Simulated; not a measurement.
# TlBiS2: energies, forces and stress near the listed structure

Method: DFT PBE, scalar-relativistic, plane waves, PAW.

**1. The starting structure**

Symmetry: R-3m, No. 166, trigonal system. Conventional cell: a = 4.104 Å, b = 4.104 Å, c = 21.872 Å, α = 90.00°, β = 90.00°, γ = 120.00°. Tl (site symmetry -3m) has 6 S at 3.16 Å as nearest neighbours. Bi (site symmetry -3m) is surrounded by 6 S at 2.83 Å. Around S (site symmetry 3m) lie 3 Bi at 2.83 Å and 3 Tl at 3.16 Å.

Structure file:

```xyz
4
Lattice="2.0520 1.1848 7.2907 -2.0520 1.1848 7.2907 0.0000 -2.3695 7.2907" Properties=species:S:1:pos:R:3 pbc="T T T"
Tl    0.0000    0.0000   10.9360
Bi    0.0000    0.0000    0.0000
S     0.0000    0.0000    5.7392
S     0.0000    0.0000   16.1328
```

The structure comes from the Crystallography Open Database.

**2. A distortion that keeps the symmetry**

What differs from the listed cell: strain xx, yy, zz, yz, xz, xy = -2.7, -2.7, -1.2, +0.0, +0.0, +0.0 %; atoms moved by 0.15 Å root mean square, at most 0.21 Å.

input.yaml

```yaml
crystal:
  lattice:
    - [1.9976080893, 1.153319568, 7.2066085749]
    - [-1.9976080893, 1.153319568, 7.2066085749]
    - [0.0, -2.3066391362, 7.2066085749]
  atoms:
    - { symbol: Tl, position: [0.5, 0.5, 0.5] }
    - { symbol: Bi, position: [0.0, 0.0, 0.0] }
    - { symbol: S, position: [0.2720987901, 0.2720987901, 0.2720987901] }
    - { symbol: S, position: [0.7279012099, 0.7279012099, 0.7279012099] }
basis:
  ecutwfc: 420
kpoints:
  mp_grid: { grid: [12, 12, 12] }
hamiltonian:
  xc: pbe
scf:
  occupations: { method: gaussian, width: 0.05 }
output:
  forces: true
  stress: true
  eigenvalues: true
```

What time and memory should one allow on 1 thread of an x86-64 CPU, shared host?

About 14 s, with a peak of 0.67 GiB.
